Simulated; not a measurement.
# ThTe (CsCl type): zero-pressure volume and bulk modulus with r²SCAN

Aim: take the cell of ThTe (CsCl type) to zero pressure with r²SCAN, then fit an equation of state.

Program: an electronic-structure code. Level of theory: DFT r²SCAN, scalar-relativistic, plane waves, PAW. These are calculated values, not measurements.

### 1 Starting point

The structure is cubic, space group Pm-3m (No. 221). Conventional cell: a = 3.827 Å, b = 3.827 Å, c = 3.827 Å, α = 90.00°, β = 90.00°, γ = 90.00°. Around Th (site symmetry m-3m) lie 8 Te at 3.31 Å. Around Te (site symmetry m-3m) lie 8 Th at 3.31 Å.

Coordinates:

```
Th Te
1.0
     3.82700    0.00000    0.00000
     0.00000    3.82700    0.00000
     0.00000    0.00000    3.82700
Th Te
1 1
Direct
  0.00000 0.00000 0.00000
  0.50000 0.50000 0.50000
```

An earlier run on this cell at PBE gave 1.43 GPa at 28.025 Å³/atom (6×6×6 mesh), a metal on this mesh.

### 2 At the given cell

input.yaml

```yaml
crystal:
  lattice:
    - [3.8270006763, 0.0, 0.0]
    - [0.0, 3.8270006763, 0.0]
    - [0.0, 0.0, 3.8270006763]
  atoms:
    - { symbol: Th, position: [0.0, 0.0, 0.0] }
    - { symbol: Te, position: [0.5, 0.5, 0.5] }
basis:
  ecutwfc: 500
  ecutrho_ratio: 4
kpoints:
  mp_grid: { grid: [6, 6, 6] }
hamiltonian:
  xc: r2scan
scf:
  occupations: { method: gaussian, width: 0.05 }
output:
  forces: true
  stress: true
  eigenvalues: true
```

Command:

```console
> dft run input.yaml --threads 4 --pin off --max-ram 6144MiB --backend cpu --events-out ev --progress --plain --runs-dir out
```

The program printed (excerpt; [...] marks lines left out):

```text
Warning: RAYON_NUM_THREADS=4 ignored (pool sized by the plan → 4); use --threads N
[...]
Pseudopotentials: kind: paw
Pseudopotential: Th, paw, valence charge 12, recommended cutoff 500 eV (meta_gga), Th.paw
Pseudopotential: Te, paw, valence charge 16, recommended cutoff 500 eV (meta_gga), Te.paw
Functional definition: r2SCAN
[...]
Crystal: 2 atoms, lattice volume = 56.050 Å³
Basis set: ecut = 500 eV, 1365 PW (Γ), exchange–correlation on 120×120×120 points (64 copies of the dense FFT grid, shifted against one another)
Bands: 18, of which v1, the nominal top of the filled ones, is band 14 counted from 1 (13 counted from 0)
Symmetry: 48 space group operations
Space group: Pm-3m (ITA 221), of the structure as read, at distance tolerance 3.8e-5 Å
k-points: 20 of 216
[...]
SCF iter   1: F=—  HF=-20241.833755 eV  |F-HF|=—  |Δ(HF+E_count)|=         —  Δρ=1.07e-2  dr2=8.61e-2  dr2_τ=7.40e-3  ethr=1.77e-3  ⟨swp⟩=5.5  Hψ=1661  notcnv=0
[...]
SCF iter   7: F=-20241.916626 eV  HF=-20241.916626 eV  |F-HF|=8.69e-9  |Δ(HF+E_count)|=   1.83e-7  Δρ=7.93e-6  dr2=5.15e-8  dr2_τ=6.86e-10  ethr=3.57e-10  ⟨swp⟩=5.8  Hψ=1978  notcnv=0
[...]
SCF converged after 7 iterations
Free energy (F): -20241.916626 eV
[...]
E sigma→0 (E₀):  -20241.916626 eV
Fermi energy:    15.835045 eV
[...]
--- Forces (eV/Å), atoms counted from 1 ---
  atom   1  Th    -0.00000000     0.00000000     0.00000000
  atom   2  Te     0.00000000    -0.00000000     0.00000000
[...]
--- Stress (GPa, compression-positive) ---
        2.268253       0.000000       0.000000
       -0.000000       2.268253       0.000000
       -0.000000       0.000000       2.268253
  P = ⅓ Tr σ = 2.2683 GPa (22.683 kbar)
--- Band table (eV; the first three rows and the last of 20) ---
  k-point 0: bands = ["-25.5299", "-22.6800", "-22.6800", "-22.6800", "-22.6729", "-22.6729", "-2.7863", "-2.7863", "-2.7863", "2.0377", "13.5252", "13.5252", "13.5732", "13.5732", "13.5732", "17.3811", "17.3811", "17.3811"]
[...]
```

Run time: 0.83 s. Hardware: 4 threads of Intel Xeon 6975P-C (Granite Rapids), shared host; peak memory 0.52 GiB.

In short: volume 28.025 Å³/atom, pressure 2.27 GPa, no gap.

### 3 Stepping to 28.449 Å³/atom

Edit input.yaml of step 2 so:

```diff
@@ -2,5 +2,5 @@
   lattice:
-    - [3.8270006763, 0.0, 0.0]
-    - [0.0, 3.8270006763, 0.0]
-    - [0.0, 0.0, 3.8270006763]
+    - [3.8461944866, 0.0, 0.0]
+    - [0.0, 3.8461944866, 0.0]
+    - [0.0, 0.0, 3.8461944866]
   atoms:
```

Command:

```console
> dft run input.yaml --threads 4 --pin off --max-ram 6144MiB --backend cpu --events-out ev --progress --plain --runs-dir out
```

The program printed (excerpt; [...] marks lines left out):

```text
Warning: RAYON_NUM_THREADS=4 ignored (pool sized by the plan → 4); use --threads N
[...]
Pseudopotentials: kind: paw
Pseudopotential: Th, paw, valence charge 12, recommended cutoff 500 eV (meta_gga), Th.paw
Pseudopotential: Te, paw, valence charge 16, recommended cutoff 500 eV (meta_gga), Te.paw
Functional definition: r2SCAN
[...]
Crystal: 2 atoms, lattice volume = 56.898 Å³
Basis set: ecut = 500 eV, 1419 PW (Γ), exchange–correlation on 120×120×120 points (64 copies of the dense FFT grid, shifted against one another)
Bands: 18, of which v1, the nominal top of the filled ones, is band 14 counted from 1 (13 counted from 0)
Symmetry: 48 space group operations
Space group: Pm-3m (ITA 221), of the structure as read, at distance tolerance 3.8e-5 Å
k-points: 20 of 216
[...]
SCF iter   1: F=—  HF=-20241.847183 eV  |F-HF|=—  |Δ(HF+E_count)|=         —  Δρ=1.08e-2  dr2=9.06e-2  dr2_τ=7.30e-3  ethr=1.77e-3  ⟨swp⟩=5.5  Hψ=1679  notcnv=0
[...]
SCF iter   7: F=-20241.924868 eV  HF=-20241.924868 eV  |F-HF|=9.60e-9  |Δ(HF+E_count)|=   7.17e-8  Δρ=7.87e-6  dr2=5.04e-8  dr2_τ=7.22e-10  ethr=3.57e-10  ⟨swp⟩=5.7  Hψ=2004  notcnv=0
[...]
SCF converged after 7 iterations
Free energy (F): -20241.924868 eV
[...]
E sigma→0 (E₀):  -20241.924868 eV
Fermi energy:    15.565535 eV
[...]
--- Forces (eV/Å), atoms counted from 1 ---
  atom   1  Th    -0.00000000     0.00000000     0.00000000
  atom   2  Te     0.00000000     0.00000000     0.00000000
[...]
--- Stress (GPa, compression-positive) ---
        0.858583      -0.000000       0.000000
        0.000000       0.858583       0.000000
        0.000000       0.000000       0.858583
  P = ⅓ Tr σ = 0.8586 GPa (8.586 kbar)
--- Band table (eV; the first three rows and the last of 20) ---
  k-point 0: bands = ["-25.8418", "-22.9304", "-22.9304", "-22.9304", "-22.9234", "-22.9234", "-3.0944", "-3.0944", "-3.0944", "1.8442", "13.3018", "13.3018", "13.3018", "13.3074", "13.3074", "17.0866", "17.0866", "17.0866"]
[...]
```

Run time: 0.75 s. Hardware: 4 threads of Intel Xeon 6975P-C (Granite Rapids), shared host; peak memory 0.53 GiB.

Result: volume 28.449 Å³/atom, pressure 0.86 GPa, metallic.

### 4 Stepping to 28.725 Å³/atom

Edit input.yaml of step 3 so:

```diff
@@ -2,5 +2,5 @@
   lattice:
-    - [3.8461944866, 0.0, 0.0]
-    - [0.0, 3.8461944866, 0.0]
-    - [0.0, 0.0, 3.8461944866]
+    - [3.8586043996, 0.0, 0.0]
+    - [0.0, 3.8586043996, 0.0]
+    - [0.0, 0.0, 3.8586043996]
   atoms:
```

Command:

```console
> dft run input.yaml --threads 4 --pin off --max-ram 6144MiB --backend cpu --events-out ev --progress --plain --runs-dir out
```

The program printed (excerpt; [...] marks lines left out):

```text
Warning: RAYON_NUM_THREADS=4 ignored (pool sized by the plan → 4); use --threads N
[...]
Pseudopotentials: kind: paw
Pseudopotential: Th, paw, valence charge 12, recommended cutoff 500 eV (meta_gga), Th.paw
Pseudopotential: Te, paw, valence charge 16, recommended cutoff 500 eV (meta_gga), Te.paw
Functional definition: r2SCAN
[...]
Crystal: 2 atoms, lattice volume = 57.450 Å³
Basis set: ecut = 500 eV, 1419 PW (Γ), exchange–correlation on 120×120×120 points (64 copies of the dense FFT grid, shifted against one another)
Bands: 18, of which v1, the nominal top of the filled ones, is band 14 counted from 1 (13 counted from 0)
Symmetry: 48 space group operations
Space group: Pm-3m (ITA 221), of the structure as read, at distance tolerance 3.9e-5 Å
k-points: 20 of 216
[...]
SCF iter   1: F=—  HF=-20241.852058 eV  |F-HF|=—  |Δ(HF+E_count)|=         —  Δρ=1.08e-2  dr2=9.38e-2  dr2_τ=7.27e-3  ethr=1.77e-3  ⟨swp⟩=5.6  Hψ=1678  notcnv=0
[...]
SCF iter   7: F=-20241.926317 eV  HF=-20241.926317 eV  |F-HF|=1.06e-8  |Δ(HF+E_count)|=   4.89e-8  Δρ=7.53e-6  dr2=4.55e-8  dr2_τ=6.88e-10  ethr=3.57e-10  ⟨swp⟩=5.7  Hψ=2015  notcnv=0
[...]
SCF converged after 7 iterations
Free energy (F): -20241.926317 eV
[...]
E sigma→0 (E₀):  -20241.926317 eV
Fermi energy:    15.391586 eV
[...]
--- Forces (eV/Å), atoms counted from 1 ---
  atom   1  Th    -0.00000000     0.00000000     0.00000000
  atom   2  Te     0.00000000    -0.00000000    -0.00000000
[...]
--- Stress (GPa, compression-positive) ---
       -0.003160      -0.000000      -0.000000
        0.000000      -0.003160       0.000000
        0.000000       0.000000      -0.003160
  P = ⅓ Tr σ = -0.0032 GPa (-0.032 kbar)
--- Band table (eV; the first three rows and the last of 20) ---
  k-point 0: bands = ["-26.0411", "-23.0900", "-23.0900", "-23.0900", "-23.0831", "-23.0831", "-3.2912", "-3.2912", "-3.2912", "1.7211", "13.1294", "13.1294", "13.1294", "13.1686", "13.1686", "16.8985", "16.8985", "16.8985"]
[...]
```

It took 0.76 s on 4 threads of Intel Xeon 6975P-C (Granite Rapids), shared host; peak memory 0.53 GiB.

In short: volume 28.725 Å³/atom, pressure 0.00 GPa, a metal on this mesh.

### 5 Volume × 0.98 of the new zero

Edit input.yaml of step 4 so:

```diff
@@ -2,5 +2,5 @@
   lattice:
-    - [3.8586043996, 0.0, 0.0]
-    - [0.0, 3.8586043996, 0.0]
-    - [0.0, 0.0, 3.8586043996]
+    - [3.8327069455, 0.0, 0.0]
+    - [0.0, 3.8327069455, 0.0]
+    - [0.0, 0.0, 3.8327069455]
   atoms:
```

Command:

```console
> dft run input.yaml --threads 4 --pin off --max-ram 6144MiB --backend cpu --events-out ev --progress --plain --runs-dir out
```

The program printed (excerpt; [...] marks lines left out):

```text
Warning: RAYON_NUM_THREADS=4 ignored (pool sized by the plan → 4); use --threads N
[...]
Pseudopotentials: kind: paw
Pseudopotential: Th, paw, valence charge 12, recommended cutoff 500 eV (meta_gga), Th.paw
Pseudopotential: Te, paw, valence charge 16, recommended cutoff 500 eV (meta_gga), Te.paw
Functional definition: r2SCAN
[...]
Crystal: 2 atoms, lattice volume = 56.301 Å³
Basis set: ecut = 500 eV, 1365 PW (Γ), exchange–correlation on 120×120×120 points (64 copies of the dense FFT grid, shifted against one another)
Bands: 18, of which v1, the nominal top of the filled ones, is band 14 counted from 1 (13 counted from 0)
Symmetry: 48 space group operations
Space group: Pm-3m (ITA 221), of the structure as read, at distance tolerance 3.8e-5 Å
k-points: 20 of 216
[...]
SCF iter   1: F=—  HF=-20241.838466 eV  |F-HF|=—  |Δ(HF+E_count)|=         —  Δρ=1.07e-2  dr2=8.74e-2  dr2_τ=7.37e-3  ethr=1.77e-3  ⟨swp⟩=5.5  Hψ=1669  notcnv=0
[...]
SCF iter   7: F=-20241.919843 eV  HF=-20241.919843 eV  |F-HF|=7.65e-9  |Δ(HF+E_count)|=   1.69e-7  Δρ=7.99e-6  dr2=5.29e-8  dr2_τ=7.08e-10  ethr=3.57e-10  ⟨swp⟩=5.8  Hψ=1977  notcnv=0
[...]
SCF converged after 7 iterations
Free energy (F): -20241.919843 eV
[...]
E sigma→0 (E₀):  -20241.919843 eV
Fermi energy:    15.754883 eV
[...]
--- Forces (eV/Å), atoms counted from 1 ---
  atom   1  Th    -0.00000000     0.00000000     0.00000000
  atom   2  Te     0.00000000     0.00000000     0.00000000
[...]
--- Stress (GPa, compression-positive) ---
        1.839130       0.000000       0.000000
       -0.000000       1.839130       0.000000
       -0.000000       0.000000       1.839130
  P = ⅓ Tr σ = 1.8391 GPa (18.391 kbar)
--- Band table (eV; the first three rows and the last of 20) ---
  k-point 0: bands = ["-25.6232", "-22.7549", "-22.7549", "-22.7549", "-22.7478", "-22.7478", "-2.8783", "-2.8783", "-2.8783", "1.9798", "13.4601", "13.4601", "13.4919", "13.4919", "13.4919", "17.2931", "17.2931", "17.2931"]
[...]
```

It took 0.74 s on 4 threads of Intel Xeon 6975P-C (Granite Rapids), shared host; peak memory 0.53 GiB.

Result: volume 28.151 Å³/atom, pressure 1.84 GPa, metallic.

### 6 Volume × 1.02 of the new zero

Edit input.yaml of step 5 so:

```diff
@@ -2,5 +2,5 @@
   lattice:
-    - [3.8327069455, 0.0, 0.0]
-    - [0.0, 3.8327069455, 0.0]
-    - [0.0, 0.0, 3.8327069455]
+    - [3.8841588158, 0.0, 0.0]
+    - [0.0, 3.8841588158, 0.0]
+    - [0.0, 0.0, 3.8841588158]
   atoms:
```

Command:

```console
> dft run input.yaml --threads 4 --pin off --max-ram 6144MiB --backend cpu --events-out ev --progress --plain --runs-dir out
```

The program printed (excerpt; [...] marks lines left out):

```text
Warning: RAYON_NUM_THREADS=4 ignored (pool sized by the plan → 4); use --threads N
[...]
Pseudopotentials: kind: paw
Pseudopotential: Th, paw, valence charge 12, recommended cutoff 500 eV (meta_gga), Th.paw
Pseudopotential: Te, paw, valence charge 16, recommended cutoff 500 eV (meta_gga), Te.paw
Functional definition: r2SCAN
[...]
Crystal: 2 atoms, lattice volume = 58.599 Å³
Basis set: ecut = 500 eV, 1503 PW (Γ), exchange–correlation on 120×120×120 points (64 copies of the dense FFT grid, shifted against one another)
Bands: 18, of which v1, the nominal top of the filled ones, is band 14 counted from 1 (13 counted from 0)
Symmetry: 48 space group operations
Space group: Pm-3m (ITA 221), of the structure as read, at distance tolerance 3.9e-5 Å
k-points: 20 of 216
[...]
SCF iter   1: F=—  HF=-20241.853244 eV  |F-HF|=—  |Δ(HF+E_count)|=         —  Δρ=1.09e-2  dr2=1.00e-1  dr2_τ=7.23e-3  ethr=1.77e-3  ⟨swp⟩=5.5  Hψ=1670  notcnv=0
[...]
SCF iter   7: F=-20241.920236 eV  HF=-20241.920236 eV  |F-HF|=1.01e-8  |Δ(HF+E_count)|=   1.88e-8  Δρ=6.91e-6  dr2=3.81e-8  dr2_τ=6.45e-10  ethr=3.57e-10  ⟨swp⟩=5.8  Hψ=1980  notcnv=0
[...]
SCF converged after 7 iterations
Free energy (F): -20241.920236 eV
[...]
E sigma→0 (E₀):  -20241.920236 eV
Fermi energy:    15.038924 eV
[...]
--- Forces (eV/Å), atoms counted from 1 ---
  atom   1  Th    -0.00000000     0.00000000    -0.00000000
  atom   2  Te     0.00000000     0.00000000    -0.00000000
[...]
--- Stress (GPa, compression-positive) ---
       -1.660350      -0.000000       0.000000
       -0.000000      -1.660350       0.000000
        0.000000       0.000000      -1.660350
  P = ⅓ Tr σ = -1.6604 GPa (-16.604 kbar)
--- Band table (eV; the first three rows and the last of 20) ---
  k-point 0: bands = ["-26.4453", "-23.4129", "-23.4129", "-23.4129", "-23.4062", "-23.4062", "-3.6906", "-3.6906", "-3.6906", "1.4723", "12.7818", "12.7818", "12.7818", "12.8873", "12.8873", "16.5166", "16.5166", "16.5166"]
[...]
```

Wall time 0.75 s (4 threads of Intel Xeon 6975P-C (Granite Rapids), shared host); peak memory 0.5 GiB.

This gives: volume 29.300 Å³/atom, pressure -1.66 GPa, metallic.

### 7 Volume × 0.96 of the new zero

Edit input.yaml of step 6 so:

```diff
@@ -2,5 +2,5 @@
   lattice:
-    - [3.8841588158, 0.0, 0.0]
-    - [0.0, 3.8841588158, 0.0]
-    - [0.0, 0.0, 3.8841588158]
+    - [3.8064547041, 0.0, 0.0]
+    - [0.0, 3.8064547041, 0.0]
+    - [0.0, 0.0, 3.8064547041]
   atoms:
```

Command:

```console
> dft run input.yaml --threads 4 --pin off --max-ram 6144MiB --backend cpu --events-out ev --progress --plain --runs-dir out
```

The program printed (excerpt; [...] marks lines left out):

```text
Warning: RAYON_NUM_THREADS=4 ignored (pool sized by the plan → 4); use --threads N
[...]
Pseudopotentials: kind: paw
Pseudopotential: Th, paw, valence charge 12, recommended cutoff 500 eV (meta_gga), Th.paw
Pseudopotential: Te, paw, valence charge 16, recommended cutoff 500 eV (meta_gga), Te.paw
Functional definition: r2SCAN
[...]
Crystal: 2 atoms, lattice volume = 55.152 Å³
Basis set: ecut = 500 eV, 1365 PW (Γ), exchange–correlation on 120×120×120 points (64 copies of the dense FFT grid, shifted against one another)
Bands: 18, of which v1, the nominal top of the filled ones, is band 14 counted from 1 (13 counted from 0)
Symmetry: 48 space group operations
Space group: Pm-3m (ITA 221), of the structure as read, at distance tolerance 3.8e-5 Å
k-points: 20 of 216
[...]
SCF iter   1: F=—  HF=-20241.810962 eV  |F-HF|=—  |Δ(HF+E_count)|=         —  Δρ=1.06e-2  dr2=8.13e-2  dr2_τ=7.54e-3  ethr=1.77e-3  ⟨swp⟩=5.5  Hψ=1671  notcnv=0
[...]
SCF iter   7: F=-20241.899440 eV  HF=-20241.899440 eV  |F-HF|=9.48e-9  |Δ(HF+E_count)|=   2.30e-7  Δρ=7.75e-6  dr2=4.73e-8  dr2_τ=6.17e-10  ethr=3.57e-10  ⟨swp⟩=5.8  Hψ=1923  notcnv=0
[...]
SCF converged after 7 iterations
Free energy (F): -20241.899440 eV
[...]
E sigma→0 (E₀):  -20241.899440 eV
Fermi energy:    16.126520 eV
[...]
--- Forces (eV/Å), atoms counted from 1 ---
  atom   1  Th    -0.00000000     0.00000000     0.00000000
  atom   2  Te     0.00000000     0.00000000     0.00000000
[...]
--- Stress (GPa, compression-positive) ---
        3.886617       0.000000       0.000000
        0.000000       3.886617       0.000000
        0.000000       0.000000       3.886617
  P = ⅓ Tr σ = 3.8866 GPa (38.866 kbar)
--- Band table (eV; the first three rows and the last of 20) ---
  k-point 0: bands = ["-25.1909", "-22.4069", "-22.4069", "-22.4069", "-22.3997", "-22.3997", "-2.4513", "-2.4513", "-2.4513", "2.2491", "13.7621", "13.7621", "13.8701", "13.8701", "13.8701", "17.7011", "17.7011", "17.7011"]
[...]
```

It took 0.77 s on 4 threads of Intel Xeon 6975P-C (Granite Rapids), shared host; peak memory 0.53 GiB.

This gives: volume 27.576 Å³/atom, pressure 3.89 GPa, a metal on this mesh.

### 8 Volume × 1.04 of the new zero

Edit input.yaml of step 7 so:

```diff
@@ -2,5 +2,5 @@
   lattice:
-    - [3.8064547041, 0.0, 0.0]
-    - [0.0, 3.8064547041, 0.0]
-    - [0.0, 0.0, 3.8064547041]
+    - [3.9093813331, 0.0, 0.0]
+    - [0.0, 3.9093813331, 0.0]
+    - [0.0, 0.0, 3.9093813331]
   atoms:
```

Command:

```console
> dft run input.yaml --threads 4 --pin off --max-ram 6144MiB --backend cpu --events-out ev --progress --plain --runs-dir out
```

The program printed (excerpt; [...] marks lines left out):

```text
Warning: RAYON_NUM_THREADS=4 ignored (pool sized by the plan → 4); use --threads N
[...]
Pseudopotentials: kind: paw
Pseudopotential: Th, paw, valence charge 12, recommended cutoff 500 eV (meta_gga), Th.paw
Pseudopotential: Te, paw, valence charge 16, recommended cutoff 500 eV (meta_gga), Te.paw
Functional definition: r2SCAN
[...]
Crystal: 2 atoms, lattice volume = 59.748 Å³
Basis set: ecut = 500 eV, 1503 PW (Γ), exchange–correlation on 120×120×120 points (64 copies of the dense FFT grid, shifted against one another)
Bands: 18, of which v1, the nominal top of the filled ones, is band 14 counted from 1 (13 counted from 0)
Symmetry: 48 space group operations
Space group: Pm-3m (ITA 221), of the structure as read, at distance tolerance 3.9e-5 Å
k-points: 20 of 216
[...]
SCF iter   1: F=—  HF=-20241.843130 eV  |F-HF|=—  |Δ(HF+E_count)|=         —  Δρ=1.10e-2  dr2=1.06e-1  dr2_τ=7.25e-3  ethr=1.77e-3  ⟨swp⟩=5.5  Hψ=1661  notcnv=0
[...]
SCF iter   7: F=-20241.902883 eV  HF=-20241.902883 eV  |F-HF|=8.23e-9  |Δ(HF+E_count)|=   6.12e-9  Δρ=6.88e-6  dr2=4.00e-8  dr2_τ=7.71e-10  ethr=3.57e-10  ⟨swp⟩=6.3  Hψ=2021  notcnv=0
[...]
SCF converged after 7 iterations
Free energy (F): -20241.902883 eV
[...]
E sigma→0 (E₀):  -20241.902883 eV
Fermi energy:    14.699137 eV
[...]
--- Forces (eV/Å), atoms counted from 1 ---
  atom   1  Th    -0.00000000     0.00000000    -0.00000000
  atom   2  Te     0.00000000    -0.00000000    -0.00000000
[...]
--- Stress (GPa, compression-positive) ---
       -3.150297       0.000000       0.000000
        0.000000      -3.150297       0.000000
        0.000000       0.000000      -3.150297
  P = ⅓ Tr σ = -3.1503 GPa (-31.503 kbar)
--- Band table (eV; the first three rows and the last of 20) ---
  k-point 0: bands = ["-26.8365", "-23.7243", "-23.7243", "-23.7243", "-23.7177", "-23.7177", "-4.0769", "-4.0769", "-4.0769", "1.2328", "12.4481", "12.4481", "12.4481", "12.6155", "12.6155", "16.1468", "16.1468", "16.1468"]
[...]
```

Run time: 0.86 s. Hardware: 4 threads of Intel Xeon 6975P-C (Granite Rapids), shared host; peak memory 0.54 GiB.

This gives: volume 29.874 Å³/atom, pressure -3.15 GPa, a metal on this mesh.

### 9 Energy and pressure against volume

Energies have the smearing extrapolated to zero and count from the lowest point.

```
volume (Å³/atom)  energy (meV/atom)  pressure (GPa)
          27.576              13.44            3.89
          28.151               3.24            1.84
          28.725               0.00            0.00
          29.300               3.04           -1.66
          29.874              11.72           -3.15
```

volume (Å³/atom), energy (meV/atom) and a bar:
```
    27.58       13.4 ##############################
    28.15        3.2 #######
    28.73        0.0 
    29.30        3.0 #######
    29.87       11.7 ##########################
```

### 10 What came out

| quantity | value |
| --- | --- |
| V0 | 28.724 Å³/atom |
| B0 | 87 GPa |
| gap on the mesh | none (metal) |
| time in all | 5.5 s |

r²SCAN puts the minimum at 28.72 Å³/atom, +2.5 % from the cell given, which stood at 1.4 GPa under PBE, with a bulk modulus of 87 GPa. Spin–orbit coupling is left out, though the cell holds Th; in elements this heavy it can shift levels and gaps by tenths of an eV.
